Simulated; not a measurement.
# Bi started on a Ti site and a Ba vacancy, 3.44 Å apart on the ideal sites in cubic perovskite BaTiO3, 39 atoms, charge +1

All numbers below come from an electronic-structure code, DFT, PBEsol, PAW, plane waves.

Command:

```sh
dft run in.yaml --threads 8 --pin off --max-ram 13300MiB --runs-dir r --events-out ev --progress --plain
```

The input less its lattice and atoms:

```yaml
crystal:
  symmetry: { detect: false }
kpoints:
  mp_grid: { grid: [1, 1, 1], shift: [0.25, 0.25, 0.25] }
hamiltonian:
  xc: pbesol
total_charge: 1
scf:
  occupations: { method: fermi_dirac, width: 0.01 }
relax:
  f_tol: 0.03
  max_steps: 80
  escape_saddle: false
  adjacent_minimum: "off"
output:
  forces: true
  eigenvalues: true
  populations: true
  charged_corrections: { epsilon: 300 }
  write_density: true
  write_potential: true
  elf: true
  volumetric_format: npy
```

Start:

```xyz
39
Lattice="7.9404 0.0000 0.0000 0.0000 7.9404 0.0000 0.0000 0.0000 7.9404" Properties=species:S:1:pos:R:3 pbc="T T T"
Ba    7.9199    7.9188    3.9763
Ba    0.0095    3.9454    7.9034
Ba    0.0182    3.9453    3.9935
Ba    3.9676    7.9226    0.0321
Ba    4.0099    0.0206    3.9917
Ba    4.0160    3.9770    7.9396
Ba    3.9444    3.9626    3.9349
Bi    1.9922    1.9856    1.9864
Ti    2.0125    1.9648    5.9560
Ti    1.9608    5.9447    1.9784
Ti    2.0037    5.9288    5.9756
Ti    5.9373    1.9914    2.0061
Ti    5.9589    1.9818    5.9379
Ti    5.9567    5.9277    2.0012
Ti    5.9437    5.9762    5.9607
O     2.0025    1.9829    7.9321
O     1.9942    2.0001    3.9753
O     1.9784    5.9441    7.9275
O     1.9659    5.9776    3.9609
O     5.9385    1.9522    7.9307
O     5.9353    2.0126    3.9516
O     5.9487    5.9786    0.0097
O     5.9494    5.9665    3.9790
O     7.9166    2.0125    2.0066
O     0.0333    1.9733    5.9273
O     0.0138    5.9563    1.9511
O     0.0223    5.9409    5.9718
O     3.9454    1.9882    1.9591
O     3.9900    1.9666    5.9518
O     3.9935    5.9734    2.0073
O     3.9435    5.9391    5.9616
O     2.0072    7.9242    1.9642
O     1.9914    7.9253    5.9722
O     2.0033    3.9329    1.9806
O     1.9707    3.9533    5.9457
O     5.9662    0.0290    2.0056
O     5.9897    0.0415    5.9280
O     5.9753    3.9780    1.9795
O     5.9609    3.9893    5.9512
```

Steps:

```
 step  energy less the first (eV)  largest force component (eV/Å)
start                       0.000                           3.595
    1                      -1.013                           0.958
    2                      -1.264                           0.885
    3                      -1.366                           0.258
    4                      -1.419                           0.072
    5                      -1.426                           0.046
    6                      -1.429                           0.032
    7                      -1.433                           0.035
    8                      -1.433                           0.023
    9                      -1.433                           0.036
   10                      -1.434                           0.003
```

A structure on the way, about -1.43 eV from the start:

```xyz
39
Lattice="7.9404 0.0000 0.0000 0.0000 7.9404 0.0000 0.0000 0.0000 7.9404" Properties=species:S:1:pos:R:3 pbc="T T T"
Ba    7.9049    7.8988    3.9830
Ba    7.9050    3.9824    7.8995
Ba    7.9007    3.9867    3.9878
Ba    3.9885    7.8990    7.8996
Ba    3.9928    7.8946    3.9879
Ba    3.9930    3.9867    7.8955
Ba    3.9973    3.9913    3.9923
Bi    1.9596    1.9536    1.9543
Ti    1.8703    1.8643    5.9813
Ti    1.8704    5.9805    1.8652
Ti    1.9785    5.9078    5.9087
Ti    5.9865    1.8643    1.8654
Ti    5.9138    1.9723    5.9087
Ti    5.9135    5.9074    1.9727
Ti    6.0302    6.0242    6.0248
O     2.0612    2.0546    7.8595
O     2.0049    1.9989    4.0393
O     2.0151    5.9462    0.0182
O     1.9833    5.9635    4.0172
O     5.9523    2.0087    0.0183
O     5.9697    1.9771    4.0172
O     5.9415    5.9357    7.9288
O     5.9702    5.9644    3.9672
O     7.8649    2.0547    2.0558
O     0.0238    2.0092    5.9468
O     0.0237    5.9461    2.0102
O     7.9335    5.9356    5.9365
O     4.0447    1.9986    1.9989
O     4.0227    1.9771    5.9642
O     4.0224    5.9636    1.9781
O     3.9721    5.9646    5.9653
O     2.0609    7.8589    2.0556
O     2.0150    0.0176    5.9464
O     2.0046    4.0387    1.9989
O     1.9836    4.0166    5.9642
O     5.9519    0.0175    2.0102
O     5.9419    7.9276    5.9368
O     5.9697    4.0164    1.9782
O     5.9702    3.9659    5.9653
```

End:

```xyz
39
Lattice="7.9404 0.0000 0.0000 0.0000 7.9404 0.0000 0.0000 0.0000 7.9404" Properties=species:S:1:pos:R:3 pbc="T T T"
Ba    7.9014    7.8954    3.9809
Ba    7.9015    3.9801    7.8962
Ba    7.8966    3.9801    3.9809
Ba    3.9862    7.8954    7.8962
Ba    3.9862    7.8905    3.9809
Ba    3.9861    3.9801    7.8913
Ba    3.9889    3.9828    3.9836
Bi    1.9596    1.9536    1.9544
Ti    1.8753    1.8692    5.9795
Ti    1.8753    5.9787    1.8700
Ti    1.9162    5.9148    5.9156
Ti    5.9847    1.8692    1.8700
Ti    5.9209    1.9102    5.9155
Ti    5.9209    5.9148    1.9109
Ti    5.9608    5.9547    5.9555
O     2.0565    2.0504    7.8591
O     2.0040    1.9979    4.0372
O     2.0261    5.9418    0.0221
O     1.9948    5.9645    4.0202
O     5.9479    2.0201    0.0221
O     5.9706    1.9887    4.0203
O     5.9513    5.9452    0.0141
O     5.9798    5.9737    4.0091
O     7.8643    2.0504    2.0512
O     0.0273    2.0200    5.9427
O     0.0273    5.9418    2.0209
O     0.0193    5.9452    5.9460
O     4.0424    1.9980    1.9988
O     4.0255    1.9887    5.9653
O     4.0255    5.9645    1.9895
O     4.0143    5.9737    5.9745
O     2.0564    7.8583    2.0512
O     2.0261    0.0212    5.9427
O     2.0040    4.0363    1.9988
O     1.9948    4.0194    5.9653
O     5.9479    0.0213    2.0209
O     5.9512    0.0132    5.9460
O     5.9705    4.0194    1.9895
O     5.9798    4.0083    5.9745
```

The run converged.

Time: 51 s of wall time on a shared host.

(1) How much energy did the relaxation gain, and which atom moved most?

The run had no spin, and a state with a moment may lie lower. The one k point has no symmetry partners, which can distort the end along one axis.

## Answers

(1) 1.43 eV in 10 steps, from a start with small random displacements (the gain also holds any tilting of the ideal host); atom 12 (Ti) moved 0.19 Å, the median atom 0.07 Å (drift of the whole cell removed).

Hardware: 8 threads of Intel Xeon 6975P-C. The machine was shared, and the program was a development build.
